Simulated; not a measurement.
# Y started on a Zr site and Y started on a Zr site, 7.24 Å apart on the ideal sites in cubic perovskite BaZrO3, 40 atoms, charge 0

All numbers come from an electronic-structure code (PAW, plane waves, no spin–orbit coupling) at the single k point (¼, ¼, ¼) without its symmetry partners. The atoms were relaxed with PBEsol in a fixed cell; other functionals are single points on those atoms unless said otherwise. The valence top and gap of the host come from its small cell on a dense mesh, with the band extrema sought between the mesh points, lined up by the mean potential, PBEsol gap 3.17 eV, r²SCAN gap 3.78 eV.

Cell: a = 8.362 Å, b = 8.362 Å, c = 8.362 Å, α = 90.00°, β = 90.00°, γ = 90.00°.

Nearest atoms after relaxation, from the placed atom (for vacancies from the middle of the vacant sites): O at 2.18 Å, O at 2.18 Å, O at 2.19 Å, O at 2.19 Å, O at 2.20 Å, O at 2.20 Å, Ba at 3.59 Å, Ba at 3.59 Å.

Chemical potentials μ are those of reference phases of the elements at zero temperature by the same functional (the usual solids, diamond for C, grey Sn, and the molecules H2, N2, O2, F2, Cl2, Br2 and S8).

| functional | E(defect) − E(host) − Σ nμ + q·E_VBM (eV) | monopole (eV) | alignment (eV) | formation energy at E_F = VBM (eV) | moment (μB) | wall time, shared host |
| --- | --- | --- | --- | --- | --- | --- |
| PBEsol | 6.25 | 0.00 | 0.00 | 6.25 | 2.0 | 19 s on NVIDIA GB200 (relaxation) |
| r²SCAN | 7.23 | 0.00 | 0.00 | 7.23 | 2.0 | 5.2 s on NVIDIA GB200 |

r²SCAN one-electron levels near the gap (the ten most localised at most), from the host's valence top:

| level (eV) | spin | filling | atoms sharing it | element of the atom with most weight |
| --- | --- | --- | --- | --- |
| -0.29 | down | 0.89 | 22.1 | spread |
| -0.26 | down | 0.14 | 22.4 | spread |
| -0.24 | down | 0.03 | 19.8 | spread |

PBEsol tends to spread a hole over several anions where a hybrid would trap it on one, and single points on PBEsol atoms lack that distortion.

All elements are taken at their own reference at once; growth conditions shift these energies, within the limits that competing phases set.

The ideal cubic host may itself distort, and that gain is in these energies.

One k point and a cell of this size can leave errors of several tenths of an eV in such numbers.
